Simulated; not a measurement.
## Ionic part of the dielectric constant of RbCl at 1.1 GPa, mode by mode

Level of theory: DFT LDA, scalar-relativistic, plane waves, PAW. Cutoff 420 eV, 6×6×6 k-points (Γ-centred), fixed occupations. No spin polarisation. Phonons by linear response, acoustic sum rule imposed.

Symmetry: Pm-3m, No. 221, cubic system. Conventional cell: a = 3.740 Å, b = 3.740 Å, c = 3.740 Å, α = 90.00°, β = 90.00°, γ = 90.00°. Rb (site symmetry m-3m) has 8 Cl at 3.24 Å as nearest neighbours. Around Cl (site symmetry m-3m) lie 8 Rb at 3.24 Å.

The cell is the ideal cubic caesium chloride prototype; this isn't the usual structure of the compound.

The primitive cell has V = 52.29 Å³ and ε∞,yy = 2.962. Each polar mode adds Δε = (4.92064×10⁷/V)·S/ν² along y, with S its oscillator strength in e²/amu, ν in cm⁻¹ and V in Å³.

Question: From these modes, find each Δε and ε0,yy.
```
ν (cm⁻¹) S_yy (e²/amu)
   132.5        0.06076
```

Answer:
```csv
ν (cm⁻¹),Δε
132.5,3.26
```

The sum is 3.258, so ε0,yy = 6.22; the run's tensor has 6.22.

Question: Where do the longitudinal modes lie for a wave vector along y?

Answer: At 192 cm⁻¹. The Lyddane–Sachs–Teller product Π(ν_LO/ν_TO)² = 2.10 matches ε0/ε∞ = 2.10.

Cost: 1 run of about 0.47 core-minutes, on Arm Neoverse N1 (shared hosts).